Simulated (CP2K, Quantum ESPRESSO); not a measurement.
This is a calculation of GaF for Quantum ESPRESSO 7.5 (ASE script). 

run.py

```python
import numpy as np
from ase.calculators.espresso import Espresso, EspressoProfile
from ase.io import read

atoms = read('GaF.cif')

input_data = {
    'control': {'calculation': 'scf', 'prefix': 'pwscf', 'outdir': './tmp', 'tprnfor': True, 'tstress': True, 'disk_io': 'nowf'},
    'system': {'ecutwfc': 70.0, 'ecutrho': 560.0, 'nbnd': 16, 'occupations': 'smearing', 'smearing': 'fd', 'degauss': 0.00367493},
    'electrons': {'conv_thr': 4e-10, 'electron_maxstep': 120, 'mixing_beta': 0.5},
}
pseudopotentials = {'F': 'f_pbe_v1.4.uspp.F.UPF', 'Ga': 'Ga.pbe-dn-kjpaw_psl.1.0.0.UPF'}
profile = EspressoProfile(command='pw.x', pseudo_dir='pseudo')
dft = Espresso(profile=profile, input_data=input_data, pseudopotentials=pseudopotentials, kpts=(9, 9, 7), koffset=(0, 0, 0))
atoms.calc = dft

print(f'energy {atoms.get_potential_energy():.8f} eV')
print('forces (eV/A)')
print(np.round(atoms.get_forces(), 6))
print('stress (eV/A^3, Voigt)')
print(np.round(atoms.get_stress(), 8))
print(f'Fermi level {dft.get_fermi_level():.4f} eV')
```

File GaF.cif:

```cif
data_GaF
_cell_length_a 2.88765510
_cell_length_b 2.88765510
_cell_length_c 3.91613090
_cell_angle_alpha 90.00000000
_cell_angle_beta 90.00000000
_cell_angle_gamma 90.00000000
_space_group_name_H-M_alt 'P1'
_space_group_name_Hall 'P 1'
_space_group_IT_number 1
loop_
_space_group_symop_operation_xyz
'x,y,z'
loop_
_atom_site_label
_atom_site_type_symbol
_atom_site_symmetry_multiplicity
_atom_site_Wyckoff_symbol
_atom_site_fract_x
_atom_site_fract_y
_atom_site_fract_z
_atom_site_occupancy
Ga1 Ga 1 a 0.0000000000 0.0000000000 0.0000000000 1
F1 F 1 a 0.5000000000 0.5000000000 0.5000000000 1
```

Potentials or basis: SSSP 1.3 efficiency PBE.

The run is started by

```console
$ OMP_NUM_THREADS=1 python run.py
```

**Question.** What does the same run look like in CP2K 2026.2? Potentials or basis there: POTENTIAL_UZH Ga GTH-PBE-q13, F GTH-PBE-q7; TZVP-MOLOPT-PBE-GTH basis.

**Answer.** As run (cutoffs and basis follow the program's own potentials, and thresholds, step limits or extra output files can differ):

gaf_scf.inp

```
&GLOBAL
  PROJECT gaf_scf
  RUN_TYPE ENERGY_FORCE
  PRINT_LEVEL LOW
&END GLOBAL
&FORCE_EVAL
  METHOD QS
  STRESS_TENSOR ANALYTICAL
  &DFT
    BASIS_SET_FILE_NAME BASIS_MOLOPT_UZH
    POTENTIAL_FILE_NAME POTENTIAL_UZH
    &MGRID
      CUTOFF 1100
      REL_CUTOFF 60
      NGRIDS 4
    &END MGRID
    &QS
      METHOD GPW
      EPS_DEFAULT 1.0E-10
    &END QS
    &KPOINTS
      SCHEME MONKHORST-PACK 9 9 7
      GAMMA_CENTERED T
      SYMMETRY T
      SYMMETRY_BACKEND SPGLIB
    &END KPOINTS
    &SCF
      SCF_GUESS ATOMIC
      EPS_SCF 1.0E-6
      MAX_SCF 100
      ADDED_MOS 10
      CHOLESKY OFF
      EPS_EIGVAL 1.0E-7
      &DIAGONALIZATION ON
        ALGORITHM STANDARD
      &END DIAGONALIZATION
      &MIXING ON
        METHOD BROYDEN_MIXING
        ALPHA 0.4
        BETA 1.5
        NBUFFER 8
      &END MIXING
      &SMEAR ON
        METHOD FERMI_DIRAC
        ELECTRONIC_TEMPERATURE 580.23
      &END SMEAR
    &END SCF
    &XC
      &XC_FUNCTIONAL
        &GGA_X_PBE
        &END GGA_X_PBE
        &GGA_C_PBE
        &END GGA_C_PBE
      &END XC_FUNCTIONAL
    &END XC
    &PRINT
      &KPOINTS ON
      &END KPOINTS
      &MULLIKEN ON
      &END MULLIKEN
      &MO ON
        ENERGIES T
        OCCUPATION_NUMBERS T
        &EACH
          QS_SCF 0
        &END EACH
        ADD_LAST NUMERIC
      &END MO
      &LOWDIN ON
      &END LOWDIN
      &HIRSHFELD ON
        SHAPE_FUNCTION DENSITY
      &END HIRSHFELD
      &E_DENSITY_CUBE ON
        STRIDE 2
      &END E_DENSITY_CUBE
      &V_HARTREE_CUBE ON
        STRIDE 2
      &END V_HARTREE_CUBE
      &ELF_CUBE ON
        STRIDE 2
      &END ELF_CUBE
    &END PRINT
  &END DFT
  &SUBSYS
    &CELL
      A 2.8876551000 0.0000000000 0.0000000000
      B 0.0000000000 2.8876551000 0.0000000000
      C 0.0000000000 0.0000000000 3.9161309000
      PERIODIC XYZ
    &END CELL
    &COORD
      SCALED
      Ga  0.0000000000 0.0000000000 0.0000000000
      F   0.5000000000 0.5000000000 0.5000000000
    &END COORD
    &KIND Ga
      BASIS_SET TZVP-MOLOPT-PBE-GTH-q13
      POTENTIAL GTH-PBE-q13
    &END KIND
    &KIND F
      BASIS_SET TZVP-MOLOPT-PBE-GTH-q7
      POTENTIAL GTH-PBE-q7
    &END KIND
    &PRINT
      &ATOMIC_COORDINATES ON
      &END ATOMIC_COORDINATES
      &CELL ON
      &END CELL
    &END PRINT
  &END SUBSYS
  &PRINT
    &FORCES ON
    &END FORCES
    &STRESS_TENSOR ON
    &END STRESS_TENSOR
  &END PRINT
&END FORCE_EVAL
```

Potentials or basis: POTENTIAL_UZH Ga GTH-PBE-q13, F GTH-PBE-q7; TZVP-MOLOPT-PBE-GTH basis.

Run with:

```console
$ OMP_NUM_THREADS=1 cp2k.psmp -i gaf_scf.inp -o gaf_scf.out
```

Both were run:

|  | Quantum ESPRESSO | CP2K |
| --- | --- | --- |
| Pressure | -3.9 GPa | -3.6 GPa |

Pressure is positive in compression.

Wall times with 2 atoms in the input: PBE single point in Quantum ESPRESSO, 26 s on one thread of Intel Xeon 6975P-C (Granite Rapids). Time covers all that its run computed. The hosts were shared, so the times are rough.
